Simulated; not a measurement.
Single point on PIr

This is PIr placed on the sites of the zinc-blende structure (a generated, not necessarily known, phase), then sheared and rattled, expanded.

Plane waves with cell-specific all-electron datasets, no frozen core; functional PBE; scalar-relativistic, Dirac core shells, point nuclei. Brillouin zone: 3×3×3 Γ-centred, Fermi–Dirac smearing of 0.15 eV; a denser mesh would shift the values. In metals such a mesh can move stress, forces and moments by their own size. Spin-restricted. Atoms are numbered as listed.

Lattice vectors (Å):
```
-2.8098 -0.1641  2.7917
 0.0632  2.6403  2.6908
-2.7536  2.6850 -0.1080
```

```csv
atom,x,y,z (fractional)
Ir1,0.5319,0.9640,0.9238
P2,0.7930,0.1738,0.2117
```

Q: Give the forces on the atoms and the pressure.

A: 
| atom | Fx (eV/Å) | Fy (eV/Å) | Fz (eV/Å) |
| --- | --- | --- | --- |
| Ir1 | -0.351 | 0.144 | -0.842 |
| P2 | 0.351 | -0.144 | 0.842 |

Stress (GPa; xx, yy, zz, yz, xz, xy; compression positive): -17.63, -15.10, -15.45, -1.56, -0.34, -2.80.

```yaml
Pressure: -16.06 GPa
Largest_force: 0.923 eV/Å
```
